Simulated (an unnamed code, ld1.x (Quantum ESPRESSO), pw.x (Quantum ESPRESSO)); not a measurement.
## pw.x on bcc Rb: one setting changed

Potential: norm-conserving Troullier–Martins (Kleinman–Bylander form), ld1.x (Quantum ESPRESSO) 7.5, PBE; core [Kr], reference 5s1 5p0; waves: 5p (bound, empty): rc 4.20 bohr; 4d channel at 0.3 Ry: rc 4.25 bohr; 4f channel at -0.1 Ry: rc 3.45 bohr; 5s (bound): rc 3.70 bohr; local part: the s channel; core correction: Bessel-smoothed model core inside 3.25 bohr.

The reference run (k-mesh 8³, cutoffs 50/200 Ry, Fermi–Dirac 0.01 Ry, mixing_beta 0.4, conv_thr 1e-9, no spin) gives -0.03 GPa at 91.801 Å³/atom, where all-electron LAPW gives -0.00 GPa. This run, with its own iteration cap, changes electron_maxstep to 2, a wrong or extreme entry chosen on purpose.

```
&control
  calculation='scf', prefix='x', pseudo_dir='./', outdir='./tmp', tstress=.true., disk_io='none'
/
&system
  ibrav=0, nat=1, ntyp=1, ecutwfc=50, ecutrho=200, nbnd=7,
  occupations='smearing', smearing='fd', degauss=0.01
/
&electrons
  conv_thr=1e-09, mixing_beta=0.4, electron_maxstep=2
/
ATOMIC_SPECIES
Rb 1.0 Rb.UPF
CELL_PARAMETERS angstrom
  -2.84181503 2.84181503 2.84181503
  2.84181503 -2.84181503 2.84181503
  2.84181503 2.84181503 -2.84181503
ATOMIC_POSITIONS crystal
Rb 0.0000 0.0000 0.0000
K_POINTS automatic
8 8 8 0 0 0
```

```bash
pw.x < Rb.scf.in > Rb.scf.out
```

How does the run end?

It does not reach self-consistency within its iteration cap.

```
Message from routine setup:
     using ibrav=0 with symmetry is DISCOURAGED, use correct ibrav instead
     lattice parameter (alat)  =       9.3015  a.u.
     unit-cell volume          =     619.5039 (a.u.)^3
     number of electrons       =         1.00
     number of Kohn-Sham states=            7
     kinetic-energy cutoff     =      50.0000  Ry
     charge density cutoff     =     200.0000  Ry
     scf convergence threshold =      1.0E-09
     Exchange-correlation= PBE
     number of k points=    29  Fermi-Dirac smearing, width (Ry)=  0.0100
     iteration #  1     ecut=    50.00 Ry     beta= 0.40
     c_bands:  4 eigenvalues not converged
     total energy              =      -3.14876353 Ry
     estimated scf accuracy    <       0.00043821 Ry
     iteration #  2     ecut=    50.00 Ry     beta= 0.40
     total energy              =      -3.14883108 Ry
     estimated scf accuracy    <       0.00016459 Ry
     convergence NOT achieved after   2 iterations: stopping
     Message from routine punch:
     Nothing written, as per user request (disk_io='none')
```

The run took about 7.7 s on one core of a shared host (Neoverse-V1, 32 threads, 247 GiB, load 17).
